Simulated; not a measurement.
Input

```yaml
crystal:
  lattice:
    - [2.5629259694, 0.0, 0.0]
    - [0.0, 2.5629259694, 0.0]
    - [0.0, 0.0, 2.5629259694]
  atoms:
    - { symbol: Mo, position: [0.0, 0.0, 0.0] }
hamiltonian:
  xc: r2scan
  pseudopotentials:
    kind: paw
    paw:
      Mo: "pseudopotentials/Mo.paw"
basis:
  ecutwfc: 500
  fft_grid_basis: typed
kpoints:
  mp_grid: { grid: [12, 12, 12], shift: [0, 0, 0] }
magnetization:
  spin_polarized: false
scf:
  occupations: { method: fermi_dirac, width: 0.1 }
relax:
  max_steps: 60
  f_tol: 0.01
  cell: {}
output:
  write_density: true
  write_potential: true
  elf: true
  volumetric_format: npy
```

and its output:

```
Engine: dft, x86_64-unknown-linux-gnu
Pseudopotentials: kind: paw
Pseudopotential: Mo, paw, valence charge 14, recommended cutoff 500 eV (meta_gga) 
Functional definition: r2SCAN
  parameter k0 = 0.174
  parameter k1 = 0.065
  parameter a1 = 4.9479
  exchange = r2scan_x(k0 = k0, k1 = k1, a1 = a1)
  correlation = r2scan_c
Crystal: 1 atoms, lattice volume = 16.835 Å³
Basis set: ecut = 500 eV, 437 PW (Γ), exchange–correlation on 80×80×80 points (64 copies of the dense FFT grid, shifted against one another)
Bands: 11, of which v1, the nominal top of the filled ones, is band 7 counted from 1 (6 counted from 0)
Symmetry: 48 space group operations
Space group: Pm-3m (ITA 221), of the structure as read, at distance tolerance 2.6e-5 Å
k-points: 84 of 1728
Non-local potential: Mo, projectors of the file, l = 0: 3, l = 1: 2, l = 2: 2, l = 3: 1
PAW form: soft (Blöchl's): semilocal exchange-correlation on the pseudo side does not see the compensation charge
PAW frozen core: Mo, regenerated for the run's functional (the file was generated under x = pbe(κ = 0.804, μ = 0.2195149727645171), c = pbe(β = 0.06672455060314922))
PAW one-centre angular grid: Mo, 590 points (default); XC on 160 Gauss nodes
Initial density: superposition of atomic densities (neutral atoms: chi_scale 0, normalization atom), corrected by the library's trained network
Initial wavefunctions: pseudopotential atomic-orbital guess
Functional: x = r2scan, c = r2scan; τ floored in thin density (d = 2e-4 eV/Å³)
SCF iter   1: F=—  HF=-4966.384328 eV  |F-HF|=—  |Δ(HF+E_count)|=         —  Δρ=1.15e-2  dr2=1.09e-2  dr2_τ=1.65e-2  ethr=1.77e-3  ⟨swp⟩=5.1  Hψ=5691  notcnv=0
SCF iter   2: F=—  HF=-4966.390369 eV  |F-HF|=—  |Δ(HF+E_count)|=   6.04e-3  Δρ=6.61e-3  dr2=2.92e-3  dr2_τ=1.92e-4  ethr=7.75e-5  ⟨swp⟩=1.9  Hψ=1899  notcnv=0
SCF iter   3: F=—  HF=-4966.391388 eV  |F-HF|=—  |Δ(HF+E_count)|=   1.02e-3  Δρ=7.71e-4  dr2=7.87e-5  dr2_τ=1.03e-5  ethr=2.09e-5  ⟨swp⟩=2.9  Hψ=1482  notcnv=0
SCF iter   4: F=—  HF=-4966.391407 eV  |F-HF|=—  |Δ(HF+E_count)|=   1.88e-5  Δρ=1.70e-4  dr2=3.29e-6  dr2_τ=7.94e-7  ethr=5.62e-7  ⟨swp⟩=2.2  Hψ=1428  notcnv=0
SCF iter   5: F=—  HF=-4966.391408 eV  |F-HF|=—  |Δ(HF+E_count)|=   1.08e-6  Δρ=4.27e-5  dr2=1.64e-7  dr2_τ=2.32e-8  ethr=2.35e-8  ⟨swp⟩=3.0  Hψ=1506  notcnv=0
SCF iter   6: F=-4966.391408 eV  HF=-4966.391408 eV  |F-HF|=7.84e-10  |Δ(HF+E_count)|=   1.45e-7  Δρ=2.13e-6  dr2=3.78e-10  dr2_τ=6.02e-10  ethr=7.14e-10  ⟨swp⟩=8.0  Hψ=4780  notcnv=0
SCF 1 converged in 6 iterations: F = -4966.391408 eV  dr2 = 3.78e-10
...
SCF iter   2: F=—  HF=-4966.404184 eV  |F-HF|=—  |Δ(HF+E_count)|=   5.54e-5  Δρ=1.17e-4  dr2=1.06e-7  dr2_τ=6.40e-7  ethr=3.09e-9  ⟨swp⟩=2.3  Hψ=1272  notcnv=0
SCF iter   3: F=—  HF=-4966.404205 eV  |F-HF|=—  |Δ(HF+E_count)|=   2.05e-5  Δρ=4.09e-6  dr2=6.56e-10  dr2_τ=4.93e-10  ethr=7.60e-10  ⟨swp⟩=3.0  Hψ=1505  notcnv=0
SCF iter   4: F=—  HF=-4966.404205 eV  |F-HF|=—  |Δ(HF+E_count)|=   8.60e-9  Δρ=1.00e-6  dr2=1.40e-10  dr2_τ=2.76e-11  ethr=4.68e-12  ⟨swp⟩=2.1  Hψ=1518  notcnv=0
SCF iter   5: F=—  HF=-4966.404205 eV  |F-HF|=—  |Δ(HF+E_count)|=  3.79e-10  Δρ=3.28e-7  dr2=1.26e-11  dr2_τ=3.67e-12  ethr=1.00e-12  ⟨swp⟩=2.3  Hψ=1443  notcnv=0
SCF iter   6: F=-4966.404205 eV  HF=-4966.404205 eV  |F-HF|=1.82e-12  |Δ(HF+E_count)|=  3.09e-11  Δρ=1.18e-7  dr2=1.04e-12  dr2_τ=1.92e-13  ethr=1.00e-12  ⟨swp⟩=5.0  Hψ=3301  notcnv=0
SCF 5 converged in 6 iterations: F = -4966.404205 eV  dr2 = 1.04e-12
relax step   5: F+E_penalty+E_count = -4966.40420459 eV  Δ(F+E_penalty+E_count) = -2.837e-4 eV  max|allowed force component| = 0.000e0 eV/Å  Δτ_max = 0.0000 Å  P = +0.018 GPa  Ω = 17.413 Å³  stress off target by 1.84e-2 GPa  SCF on the basis re-selected at this cell (its energy is not comparable with the rows above)  (6 SCF iters)
basis re-selected at this cell: Δ(F+E_penalty+E_count) = -2.837e-4 eV, ΔP = +0.004 GPa vs the last step (what re-selecting the basis moved, of the pressure what is left beyond the Pulay correction that the steps carried, after the strain that the cell walked since its last selection, with what the two solves' SCF thresholds leave and, on support functions, any second-order correction that the steps lacked; it is no measure of the basis error at this ecutwfc). This SCF's stress stands 1.84e-2 GPa from its target on what of the cell is left free (relax.cell.stress_tol is 5.00e-2 GPa) and its largest allowed force component is 0.00e0 eV/Å (relax.f_tol is 1.00e-2 eV/Å): within both
SCF converged after 6 iterations
Free energy (F): -4966.404205 eV
Harris-Foulkes:  -4966.404205 eV  (|F-HF|=1.82e-12)
Internal energy: -4966.376125 eV  (E = F + TS)
E sigma→0 (E₀):  -4966.390165 eV
Entropy (-TS):   -0.028079 eV (-28.079 meV/atom)
Fermi energy:    18.393220 eV
--- Per-component energies (eV) ---
  E_band       = -100.486007
  E_kinetic    = 440.652429
  E_local      = -920.145467  (includes V_loc(G=0)·N_el)
  E_nonlocal   = 144.719765
  E_hartree    = 309.113830
  E_xc         = -177.720120
  E_vxc        = -255.278356  (∫ρ·V_xc dr)
  E_paw        = -3218.031560  (= ΣΔE_a)
  E_vpaw       = -145.718025  (= ΣTr[D̂ρ^β])
  E_aug_tail   = 0.000005  (compensation charges beyond the density's cutoff)
  E_vtau       = 17.055998  (kinetic-family band-sum trace: ∫τ·v_τ [+ j·A + Jᵃ·Aᵃ] dr)
  E_ewald      = -1544.743803
  E_core_change = -0.221204  (= ΣΔE_core)
  E_smearing   = -0.028079  (= −TS)
  E_closure    = 0.000000  (closes the sum)
  Σ components = -4966.404205   (vs F -4966.404205, Δ=0.00e0)
--- Forces (eV/Å), atoms counted from 1 ---
  atom   1  Mo     0.00000000    -0.00000000    -0.00000000
  max |Σ_I F_I| component: 1.54e-32 eV/Å
--- Stress (GPa, compression-positive) ---
        0.018443      -0.000000       0.000000
       -0.000000       0.018443       0.000000
        0.000000       0.000000       0.018443
  P = ⅓ Tr σ = 0.0184 GPa (0.184 kbar)
--- Band table (eV; the first three rows and the last of 84) ---
  k-point 0: bands = ["-44.6346", "-17.0842", "-17.0842", "-17.0842", "11.5983", "13.9144", "13.9144", "22.5884", "22.5884", "22.5884", "34.8915"]
  k-point 1: bands = ["-44.6199", "-17.2017", "-17.0744", "-17.0744", "11.8204", "13.9715", "14.1702", "22.2854", "22.2854", "22.6100", "33.7658"]
  k-point 2: bands = ["-44.5795", "-17.5154", "-17.0477", "-17.0477", "12.3877", "14.1314", "14.9472", "21.5424", "21.5424", "22.6694", "31.6544"]
  k-point 83: bands = ["-43.9866", "-18.2592", "-18.2592", "-18.2592", "14.5726", "14.5726", "14.5726", "24.9603", "24.9603", "26.5536", "31.9914"]
--- Relaxed structure (4 steps of the walk, 4 accepted, 1 SCFs on fresh bases) ---
  F+E_penalty+E_count = -4966.40420459 eV   max|allowed force component| = 0.000e0 eV/Å   (the final SCF, on the basis selected at the relaxed cell)
  cell:  # Å, volume = 17.4132 Å³
    - [2.591948010418198, -3.3382785702712086e-33, -1.0271626370065257e-33]
    - [-2.8246972517679455e-33, 2.591948010418198, 0.0]
    - [-1.2839532962581571e-33, 0.0, 2.591948010418198]
  atoms:
    - { symbol: Mo, position: [0.0, 0.0, 0.0] }
```

Launched by

```sh
dft run input.yaml --threads 1 --pin off --max-ram 3584MiB --backend cpu --events-out ev --progress --plain --runs-dir out
```

On 1 thread of Intel(R) Xeon(R) Platinum 8259CL CPU @ 2.50GHz (Skylake/Cascade Lake) (shared host) this took about 16 s of wall time and 16 s of CPU time.
